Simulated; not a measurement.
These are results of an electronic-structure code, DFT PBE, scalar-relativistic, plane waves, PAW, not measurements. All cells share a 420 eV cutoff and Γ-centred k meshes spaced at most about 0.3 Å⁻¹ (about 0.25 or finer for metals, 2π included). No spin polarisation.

Each guess is relaxed in cell and atoms at zero pressure, on a coarse mesh first where it starts far from rest and then on a converged one. The steps can't lower the symmetry of the start, but it can rise. Energies are static (0 K, no zero-point motion).

Two unrelaxed guesses for SbS₅:

A.

```
CELL_PARAMETERS angstrom
0.00000 4.32682 4.32682
4.32682 0.00000 4.32682
4.32682 4.32682 0.00000
ATOMIC_POSITIONS crystal
Sb 0.00000 0.00000 0.00000
S 0.25000 0.25000 0.25000
S 0.12959 0.62347 0.62347
S 0.62347 0.62347 0.62347
S 0.62347 0.62347 0.12959
S 0.62347 0.12959 0.62347
```

B.

```
CELL_PARAMETERS angstrom
0.00000 4.45605 4.45605
4.45605 0.00000 4.45605
4.45605 4.45605 0.00000
ATOMIC_POSITIONS crystal
Sb 0.75000 0.75000 0.75000
S 0.91034 0.91034 0.91034
S 0.91034 0.91034 0.26897
S 0.91034 0.26897 0.91034
S 0.26897 0.91034 0.91034
S 0.25000 0.25000 0.25000
```

Problem. Where do they end, and which end is lower?

Solution. A ends lower, by 160 meV/atom. A: F-43m at 27.0 Å³/atom → F-43m at 18.1 Å³/atom; B: F-43m at 29.5 Å³/atom → F-43m at 34.4 Å³/atom. Counting S atoms around Sb (those within 1.25 times the shortest such distance or 1.15 times the sum of covalent radii, 1.27 where that leaves under three; the shortest distance is added where it exceeds 1.18 times the sum of covalent radii), the end of A has Sb 16 from 3.2 Å and the end of B has Sb 4. End of A. Conventional cell: a = 7.576 Å. Sb has 16 S at 3.16–3.28 Å; S on a site of symmetry -43m is surrounded by 12 S at 3.13 Å and 4 Sb at 3.28 Å; S on a site of symmetry 3m has 3 S at 2.52 Å, 3 S at 2.84 Å, 3 S at 3.13 Å and 3 Sb at 3.16 Å. End of B. Conventional cell: a = 9.380 Å. Sb is surrounded by 4 S at 2.44 Å; around S on a site of symmetry 3m lie 1 Sb at 2.44 Å, 3 S at 2.64 Å and 6 S at 3.84–3.99 Å; S on a site of symmetry -43m is surrounded by 12 S at 3.84 Å (long against the sum of covalent radii).

Ends held by symmetry can be saddle points. Neither end is the lowest form computed: that has space group R-3m (No. 166) and lies 0.71 eV/atom below the better end. Even the lowest of the cells shown lies +0.96 eV/atom against the elements. These runs have no spin–orbit coupling, which can matter for Sb. In F-43m at 18.1 Å³/atom, F-43m at 34.4 Å³/atom an odd number of electrons in the primitive cell allows no gap without spin; a larger cell or a magnetic state could open one. S stands nearly free of neighbours here, and without spin polarisation the energy of such atoms comes out too high. Some structure types and database cells were kept out of the candidates from the start, so a known form may be missing.
